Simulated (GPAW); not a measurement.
PtCl2:

```
Pt Cl
1.0
     0.00000    3.12777    3.12777
     3.12777    0.00000    3.12777
     3.12777    3.12777    0.00000
Pt Cl
1 2
Direct
  0.00000 0.00000 0.00000
  0.25000 0.25000 0.25000
  0.75000 0.75000 0.75000
```

The cell comes from a database or a generator and needn't be the stable form of this composition.

Base run:

```yaml
Program: GPAW 26.7.0
Functional: PBEsol
Potentials_or_basis: PAW data sets generated in the run's folder for this functional
Cutoff: 600 eV
Basis: pw
k_mesh: 5 × 5 × 5
Occupations: gaussian, width 0.05 eV
Spin: collinear spin, ferromagnetic start
Starting_moments: "[0.5, 0.0, 0.0] μB"
Hubbard_terms: Pt d U = 8 eV
```

Its results: band gap on the k mesh none (metal or under the smearing width); pressure -1.1 GPa; net moment 2.00 μB per cell.

Q: The run is repeated on the same cell with these changes: spin from collinear spin, ferromagnetic start to collinear spin, zero start; moments at the start from [0.5, 0.0, 0.0] to [0.0, 0.0, 0.0]. What comes out?

A: Band gap on the k mesh none (metal or under the smearing width); pressure -4.3 GPa; net moment 0.00 μB per cell.

Cost: of two timed runs behind this (PBEsol+U single point; inputs of 3 atoms), the shorter took 23 s of wall time and the longer 38 s, on one thread of Arm Neoverse V2. The hosts were shared with other jobs.
